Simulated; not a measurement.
# What DFT gives for Zn$_{2}$Cu$_{4}$Si$_{2}$SeS$_{7}$

```
Cu Zn Si Se S
1.0
     7.63945   -0.25579    0.02403
    -0.22011    6.51084   -0.20146
     0.01984   -0.19325    6.17644
Cu Zn Si Se S
4 2 2 1 7
Direct
  0.24940 0.16869 0.33526
  0.25599 0.83161 0.83550
  0.73913 0.18502 0.34065
  0.75809 0.83769 0.84429
  0.00409 0.35633 0.84552
  0.49068 0.65690 0.35227
  0.00508 0.66806 0.33380
  0.50766 0.31776 0.85452
  0.00090 0.37060 0.46770
  0.49130 0.64075 0.95407
  0.99544 0.69102 0.99027
  0.49618 0.31140 0.49791
  0.26059 0.17161 0.95878
  0.24577 0.82932 0.44815
  0.72265 0.16359 0.97379
  0.76153 0.83531 0.45800
```

Level: PBE, with U_eff = 6.05 eV on Cu d (all-electron-ortho-atomic projectors), collinear spin; 420 eV; 3×3×3 (shifted by 0, 0.5, 0.5 steps) mesh; fermi-dirac occupations (width 0.0129 eV); the program, fixed geometry.

The state carries no moments; the state need not be the lowest.

- Stress: The pressure is 0.7 GPa (compression positive), so with the atoms held at these fractions the cell would first expand; the forces are large, so a full relaxation may end otherwise. The principal stresses -3.1, 0.8, 4.2 GPa differ, so its shape would change too.
- Electronic structure: The gap on the k mesh is 2.03 eV; the mesh may miss the band edges, so the true gap of this level can be smaller.
- Band edges: Within 0.7 eV of the edges, the states project mainly on S p (63 %) and Cu d (21 %) below the gap and on S p (22 %), Zn s (19 %) and Si p (15 %) above it.
- Charges: Bader charges in e: Zn +0.87 to +0.91, Si +2.38 to +2.46, Cu +0.40 to +0.44, Se -0.96, S -1.09 to -0.97. In the mean Si gives up most and S takes most.
- Forces: The largest is on Si7: 2.57 eV/Å, components (-0.92, 2.40, 0.01). It makes 84° with the line to a nearest neighbour, S11 at 2.14 Å.

Origin: a cell with a point defect, so it need not be a known compound. Caveats: an odd or shifted mesh can miss the band edges, so this level's true gap may be smaller; atoms or cell far from equilibrium.

Timing: the run behind this (16 atoms in its input) needed 3.9 min on 2 threads (processor not recorded). The command was `dft run input.yaml --threads 2 --pin off --max-ram 5120MiB --backend cpu --events-out ev --progress --plain --runs-dir out`. The program was a development build.
